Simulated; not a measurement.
# Structure optimisation: aluminium, diamond

Method: DFT, PBE, plane waves (420 eV) with PAW, scalar-relativistic.

k-point mesh 10×10×10, Fermi-Dirac smearing 0.1 eV, no spin polarisation. Cell and atoms relax.

Starting structure:

```yaml
crystal:
  lattice:
    - [0.0, 2.8194727963, 2.8194727963]
    - [2.8194727963, 0.0, 2.8194727963]
    - [2.8194727963, 2.8194727963, 0.0]
  atoms:
    - { symbol: Al, position: [0.125, 0.125, 0.125] }
    - { symbol: Al, position: [0.875, 0.875, 0.875] }
hamiltonian:
  xc: pbe
  pseudopotentials:
    kind: paw
    paw:
      Al: "pseudopotentials/Al.paw"
basis:
  ecutwfc: 420
  fft_grid_basis: typed
kpoints:
  mp_grid: { grid: [10, 10, 10], shift: [0, 0, 0] }
magnetization:
  spin_polarized: false
scf:
  occupations: { method: fermi_dirac, width: 0.1 }
relax:
  max_steps: 60
  f_tol: 0.01
  cell: {}
```

Question: What cell does the relaxation end in?

Answer: Fd-3m with a = 6.047 Å; 27.64 Å³ per atom against 22.41 at the start (23.3 %).

Question: How much energy does the relaxation gain?

Answer: 164.2 meV per atom.

Path of the relaxation (the plane waves are chosen anew near the end, which can shift the energy a little):

```tsv
step	E − E(final) (meV/atom)	V (Å³/atom)	P (GPa)	max force (eV/Å)
0	164.20	22.413	12.00	0.000
1	20.95	25.632	3.21	0.000
2	4.31	27.050	0.73	0.000
3	3.31	27.547	0.00	0.000
4	0.04	27.547	0.14	0.000
5	0.02	27.642	0.01	0.000
6	0.00	27.642	0.01	0.000
```

Time and hardware: the PBE relaxation behind this (2 atoms in its input) took 6.8 s of wall time on one thread (processor not recorded). The program was a development build.
